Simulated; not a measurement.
Theory: DFT PBE, scalar-relativistic, plane waves, PAW. Settings: cutoff 420 eV, Γ-centred meshes spaced at most about 0.3 Å⁻¹, and about 0.25 Å⁻¹ or finer for metals (2π included), Gaussian smearing. No spin polarisation.

Temperature and zero-point effects are left out.

**Question.** Which of these relaxed structures of BeCd₂Te₃ is the lowest in energy?
A.

Space group Cmc2_1 (No. 36). a = 13.309 Å, b = 7.697 Å, c = 7.249 Å, α = 90.00°, β = 90.00°, γ = 90.00°
```tsv
atom	site	symmetry	x	y	z
Be	4a	m..	0.5000	0.6532	0.5037
Cd	8b	1	0.6604	0.1703	0.4996
Te	8b	1	0.3504	0.8131	0.6067
Te	4a	m..	0.5000	0.3678	0.6586
```

B.

Space group P-3m1 (No. 164). a = 4.104 Å, b = 4.104 Å, c = 10.455 Å, α = 90.00°, β = 90.00°, γ = 120.00°
```
atom  site  symmetry       x       y       z
  Be    1a      -3m. 0.0000  0.0000  0.0000
  Cd    2d       3m. 0.3333  0.6667  0.6777
  Te    1b      -3m. 0.0000  0.0000  0.5000
  Te    2d       3m. 0.3333  0.6667  0.1361
```

**Answer.** A. The other, B, lies 0.31 eV/atom higher. Counting Te atoms around Be and Cd (those within 1.25 times the shortest such distance or 1.15 times the sum of covalent radii, 1.27 where that leaves under three; the shortest distance is added where it exceeds 1.18 times the sum of covalent radii): A has Be 4, Cd 4; B has Be 6 from 2.8 Å, Cd 6. Both come from invented guesses.

Spin–orbit coupling, which can matter for Te, is left out. Cells relaxed within their symmetry can be saddle points. Some structure types and database cells were kept out of the candidates from the start, so a known form may be missing.
